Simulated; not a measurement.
CsCl-type SrTl

Method: PBE, scalar-relativistic; no spin polarisation; PAW, 420 eV, Γ-centred 8×8×8 mesh, 0.05 eV Gaussian smearing; PAW files: the program's generated set soft_2.

```xyz
2
Lattice="4.1110 0.0000 0.0000 0.0000 4.1110 0.0000 0.0000 0.0000 4.1110" Properties=species:S:1:pos:R:3 pbc="T T T"
Sr    0.0000    0.0000    0.0000
Tl    2.0555    2.0555    2.0555
```

The start was a prototype's sites filled with these elements; the Crystallography Open Database holds the compound in this structure.

The cell has space group Pm-3m (read at 0.01 Å). In it the stress is -0.02, -0.02, -0.02, 0.00, 0.00, 0.00 GPa and the largest force component 0.000 eV/Å. Each change below starts from this cell, without further relaxation. Stress is in GPa, positive in compression, in the order xx, yy, zz, yz, xz, xy; energies are counted from the cell above and are free energies with the smearing's entropy, which match forces and stress in a metal.

What happens when atom 2 (Tl) is moved by 0.05 Å along x?

The energy changes by 2.2 meV per cell, and the force on it along the shift is -0.088 eV/Å (−F/u = 1.75 eV/Å²). Stress: -0.02, 0.00, 0.00, 0.00, 0.00, 0.00.
```tsv
atom	Fx (eV/Å)	Fy	Fz
Sr1	0.088	0.000	0.000
Tl2	-0.088	0.000	0.000
```
In a harmonic crystal the energy would rise by −½F·u = ½ × 1.75 × 0.05² eV = 2.2 meV, which matches.

What happens when atom 1 (Sr) is moved by 0.02 Å along y?

The energy changes by 0.4 meV per cell, and the force on it along the shift is -0.0351 eV/Å (−F/u = 1.75 eV/Å²). Stress: -0.02, -0.02, -0.02, 0.00, 0.00, 0.00.
```tsv
atom	Fx (eV/Å)	Fy	Fz
Sr1	0.000	-0.035	0.000
Tl2	0.000	0.035	0.000
```

What stress follows from an engineering strain of -2 % in yy, atoms carried along?

0.38, 0.83, 0.38, 0.00, 0.00, 0.00 GPa; the energy changes by 3.7 meV per cell.
The change of the stress over the strain gives a clamped-atom stiffness of about 43 GPa for this component, a secant value that lies under the elastic constant in tension and over it in compression, by several per cent for each per cent of strain.
In a harmonic crystal the energy would rise by V(½Cε² − σ₀ε), with σ₀ the stress of the unstrained cell, = 3.5 meV, close to the run's value; the rest is anharmonic or numerical.

What stress follows from an engineering strain of 2 % in xz, atoms carried along?

0.02, -0.06, 0.02, 0.00, -0.42, 0.00 GPa; the energy changes by 1.8 meV per cell.
The change of the stress over the strain gives a clamped-atom stiffness of about 21 GPa for this component.
In a harmonic crystal the energy would rise by V(½Cε² − σ₀ε), with σ₀ the stress of the unstrained cell, = 1.8 meV, which matches.

All atoms and the cell are disturbed at random:
```xyz
2
Lattice="4.1480 0.0320 -0.0109 0.0320 4.0747 0.0134 -0.0109 0.0134 4.1755" Properties=species:S:1:pos:R:3 pbc="T T T"
Sr   -0.0193    0.0303    0.0782
Tl    2.1039    2.0298    2.0109
```
Give the energy change, the stress and the forces.

28.6 meV per cell; stress -0.26, 0.01, -0.52, -0.02, 0.00, -0.32 GPa.
```
atom  Fx (eV/Å)      Fy      Fz
 Sr1      0.066  -0.095  -0.257
 Tl2     -0.066   0.095   0.257
```

All atoms and the cell are disturbed at random:
```xyz
2
Lattice="4.1180 0.0047 -0.0294 0.0047 4.1241 -0.0064 -0.0294 -0.0064 4.0571" Properties=species:S:1:pos:R:3 pbc="T T T"
Sr   -0.0043   -0.0376   -0.0677
Tl    2.0509    2.0988    2.0784
```
Give the energy change, the stress and the forces.

23.7 meV per cell; stress 0.34, 0.25, 0.42, 0.19, 0.32, -0.02 GPa.
```tsv
atom	Fx (eV/Å)	Fy	Fz
Sr1	0.028	0.141	0.236
Tl2	-0.028	-0.141	-0.236
```

These numbers lack spin–orbit coupling. The relaxed cell is 6 % larger in volume than the cell of this structure in the Crystallography Open Database (32.92 Å³/atom, 1966).

Cost: 7 timed runs behind this (PBE single point; inputs of 2 atoms) needed 2.7 to 16 s of wall time each (median 6.5 s), on 2 threads of Arm Neoverse V1. Launch command: `dft run input.yaml --threads 2 --pin off --max-ram 2662MiB --backend cpu --events-out ev --progress --plain --runs-dir out`. The hosts were shared, and the program was a development build.
